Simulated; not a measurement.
# LuN: a single-point run

Wanted: a converged single-point run for LuN, and a check of what comes out. The structure is shown as the input types it.

Method: density functional or hybrid calculation with the settings of its input, plane waves (as first typed).

## Step 1: Starting point

The structure is cubic, space group Fm-3m (No. 225). The conventional cell has a = 4.738 Å, b = 4.738 Å, c = 4.738 Å, α = 90.00°, β = 90.00°, γ = 90.00°. Lu (site symmetry m-3m) is surrounded by 6 N at 2.37 Å. Around N (site symmetry m-3m) lie 6 Lu at 2.37 Å.

Structure file:

```
Lu N
1.0
     0.00000    2.36891    2.36891
     2.36891    0.00000    2.36891
     2.36891    2.36891    0.00000
Lu N
1 1
Cartesian
  0.0000 0.0000 0.0000
  2.3689 2.3689 2.3689
```

## Step 2: Input and run

Input file input.yaml:

```yaml
crystal:
  lattice:
    - [0.0, 2.3689064019, 2.3689064019]
    - [2.3689064019, 0.0, 2.3689064019]
    - [2.3689064019, 2.3689064019, 0.0]
  atoms:
    - { symbol: Lu, position: [0.0, 0.0, 0.0] }
    - { symbol: "N", position: [0.5, 0.5, 0.5] }
kpoints:
  mp_grid: { grid: [6, 6, 6] }
hamiltonian:
  xc: pw91
scf:
  occupations: { method: fermi_dirac, width: 0.02 }
  n_extra_bands: 4
output:
  forces: true
  stress: true
  eigenvalues: true
```

Started as:

```bash
$ dft run input.yaml --threads 4 --pin off --max-ram 3686MiB --backend cpu --events-out ev --progress --plain --runs-dir out
```

Q: Will this input give a usable result? If not, why, and what should change?

The program refused the input before any cycle. The line that matters: «line 12 column 7: hamiltonian.xc: unknown variant `pw91`, expected one of `lda`, `lda-pw`, `pw92`, `pbe`, `pbesol`, `rpbe`, `revpbe`, `blyp`, ...»

In the input, hamiltonian.xc is pw91. The functional or method isn't one that the program knows by that name.

What to do: set hamiltonian.xc to pbe. Any name on the list would pass the check; a listed functional of a like name need not be the same functional.

Cost: the run behind this (2 atoms in its input) lasted 0.05 s of wall time on 4 threads (processor not recorded). The program was a development build.
